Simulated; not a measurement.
**KH2Cl3: rattling a relaxed structure**

It was reached by relaxing an invented guess, and it needn't be the stable form of this composition.

Theory: DFT PBE, scalar-relativistic, plane waves, PAW. Settings: cutoff 420 eV, Γ-centred mesh 6×6×4 on the computed 6-atom cell, Gaussian smearing of 0.02 eV; no spin polarisation.

The cell below (6 atoms, space group P1 (No. 1)) is relaxed within its symmetry.

```
K H Cl
1.0
     4.97662    0.07351   -0.07356
    -2.21000    4.80700    0.06652
    -1.35568   -1.70182    7.55757
K H Cl
1 2 3
Direct
  0.41610 0.04658 0.44368
  0.24476 0.32029 0.83045
  0.56081 0.40561 0.16239
  0.41168 0.15781 0.01872
  0.14413 0.41235 0.69021
  0.72253 0.65736 0.35455
```

For the test a repeat of it with 12 atoms (edges 5.29, 7.86, 9.19 Å) was strained at random (σ = 1.5 % a component), the atoms were moved at random (σ = 0.15 Å), and all was relaxed again on a coarse 4×2×2 mesh (in the run’s order of axes) with 0.10 eV smearing, with no symmetry imposed.

Weakly bound directions are ill-defined at this level, which has no dispersion term.

**Question.** Does it come back?

**Answer.** It returns, within 1 meV/atom of the unmoved cell on that mesh and with the same symmetry when read at 0.1 Å. No instability shows in this cell; modes of other wave vectors, which need another repeat, aren't tested.

Wall-clock times, where recorded: PBE single point (12 atoms), 8.5 s; PBE cell relaxation (2 runs, 6 to 12 atoms), 2 to 3.1 min each. They ran on one thread of Intel Xeon Platinum 8488C (Sapphire Rapids). The times give a sense of scale, and aren't a controlled comparison. The hosts were shared, so the times are rough. The program was a development build.
